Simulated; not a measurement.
Computed with an electronic-structure code (plane waves, PAW, 420 eV cutoff): PBE, scalar-relativistic, collinear spin, Γ-centred 14×14×14 mesh, 0.05 eV Gaussian smearing; PAW files: the program's generated set soft_2.

A crystal of composition XF2, relaxed at this level of theory, gives this pattern between 10° and 80°.

Cu Kα1 powder pattern (kinematic, no thermal factors).
| 2θ (°) | relative intensity |
| --- | --- |
| 23.85 | 43 |
| 28.87 | 100 |
| 37.42 | 55 |
| 44.86 | 34 |
| 45.17 | 63 |
| 48.81 | 6 |
| 53.96 | 18 |
| 59.80 | 15 |
| 62.35 | 24 |
| 63.08 | 11 |
| 68.68 | 10 |
| 72.94 | 28 |
| 75.71 | 7 |
| 76.60 | 3 |
| 79.83 | 5 |

Q: Which lattice and cell does the pattern come from?

A: Tetragonal, space group I4/mmm (No. 139), a = 3.396 Å, b = 3.396 Å, c = 7.457 Å, α = 90.00°, β = 90.00°, γ = 90.00°. The line positions fix the lattice at most, not the space group, and lines under 1 % of the strongest aren't listed; this is the group of the computed cell.

The calculation on XF2, where X is one element, gave:

| Item | Value |
| --- | --- |
| Band gap | zero (metallic) |
| Density of states at the Fermi level | about 0.07 states/(eV·atom) (so small a value isn't resolved on this mesh) |
| Magnetic state | ferromagnetic |
| Site spin moments | X 6.72 μB |
| Spin moment of the cell | 7.00 μB |
| Bader charges | X 1.64; F -0.82 e |
| f electrons (orthogonalised atomic orbitals) | X 6.93 |
| Formation energy from the elements (0 K, uncorrected) | -3.48 eV/atom |
| Bulk modulus (Birch–Murnaghan) | 71 GPa |
| Pressure derivative B0′ | 5.4 |

Sites: X on 2a, F on 4e.

Q: Which element is X?
A. Pm
B. Sm
C. Eu
D. Gd

A: C. X is Eu, so the compound is EuF2.

The start was a prototype's sites filled with these elements. The Crystallography Open Database lists the compound in space group Fm-3m, so this is a trial structure.

Semilocal functionals without a Hubbard U often give a metal, as here, for f-electron compounds that are insulators. No spin–orbit coupling, a notable omission for heavy elements. The run wasn't fully tested for a lower electronic state. Site moments are of spin, integrated over atomic spheres.

Time and hardware: 8 of the runs behind this (inputs of 3 atoms) took 53 to 84 s of wall time each (median 74 s), on 2 threads of Arm Neoverse V2. Launch command: `dft run input.yaml --threads 2 --pin off --max-ram 2662MiB --backend cpu --events-out ev --progress --plain --runs-dir out`. The hosts were shared, so the times are rough. The program was a development build.
